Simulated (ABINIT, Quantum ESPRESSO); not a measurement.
Given: the input of a run of ABINIT 10.8.3 (patched build) on TiSe. Atoms were shifted at random by some hundredths of an Å from the given cell, which wasn't relaxed again for these runs. The cell comes from a database or a generator and needn't be the stable form of this composition.

Contents of run.abi:

```
# Pseudopotentials
pp_dirpath "./"
pseudos "Ti.GGA_PBE-JTH.xml, Se.GGA_PBE-JTH.xml"

# Structure
acell 8.2927037588 8.2927037588 8.2927037588
rprim
     0.0000000000     0.7071067812     0.7071067812
     0.7071067812     0.0000000000     0.7071067812
     0.7071067812     0.7071067812     0.0000000000
ntypat 2
znucl 22 34
natom 2
typat 1 2
xred
     0.0023960000    -0.0003040000     0.0014190000
     0.2428910000     0.2422580000     0.2655340000
chkprim 0
chksymtnons 0
tolsym 1.0e-6

# Plane-wave basis
ecut 15.0
pawecutdg 30.0
pawxcdev 0

# k points
kptopt 1
ngkpt 8 8 8
nshiftk 1
shiftk 0.0 0.0 0.0

# Exchange and correlation
ixc 11

# Bands and occupations
nband 13
occopt 3
tsmear 0.05 eV

# SCF cycle
nstep 100
tolvrs 1.0e-9

# Output
iomode 3
prtwf 0
prtden 0
prteig 0
prtebands 0
enunit 2
```

Potentials or basis: JTH PAW PBE v2.0.

Run with:

```bash
$ abinit run.abi > log 2>&1
```

Q: Translate it to Quantum ESPRESSO 7.5. Potentials or basis there: SSSP 1.3 efficiency PBE, cutoff 748 eV.

A: As run (cutoffs and basis follow the program's own potentials, and thresholds, step limits or extra output files can differ):

File pw.in:

```
&CONTROL
  calculation = 'scf'
  prefix = 'pwscf'
  outdir = './tmp'
  pseudo_dir = './pseudo'
  tprnfor = .true.
  tstress = .true.
  disk_io = 'nowf'
/
&SYSTEM
  ibrav = 0
  nat = 2
  ntyp = 2
  ecutwfc = 55
  ecutrho = 440
  nbnd = 15
  occupations = 'smearing'
  smearing = 'fd'
  degauss = 0.00367493
/
&ELECTRONS
  conv_thr = 4d-10
  electron_maxstep = 120
  mixing_beta = 0.5
/
ATOMIC_SPECIES
Ti    47.8670 ti_pbe_v1.4.uspp.F.UPF
Se    78.9710 Se_pbe_v1.uspp.F.UPF
CELL_PARAMETERS angstrom
   0.0000000000    3.1030036500    3.1030036500
   3.1030036500    0.0000000000    3.1030036500
   3.1030036500    3.1030036500    0.0000000000
ATOMIC_POSITIONS crystal
Ti     0.0023960000   -0.0003040000    0.0014190000
Se     0.2428910000    0.2422580000    0.2655340000
K_POINTS automatic
8 8 8 0 0 0
```

Potentials or basis: SSSP 1.3 efficiency PBE.

The run is started by

```bash
$ OMP_NUM_THREADS=1 pw.x -in pw.in > pw.out
```

Both were run:

|  | ABINIT | Quantum ESPRESSO |
| --- | --- | --- |
| Pressure | -9.8 GPa | -9.8 GPa |
| Largest force | 0.198 eV/Å | 0.196 eV/Å |
| Energy over the undisturbed cell | 2.8 meV/atom | 2.8 meV/atom |

Pressure is positive in compression.

Wall time with 2 atoms in the input: PBE single point in Quantum ESPRESSO, 3.7 min on one thread of Arm Neoverse V1. The hosts were shared with other jobs, which can slow a run.
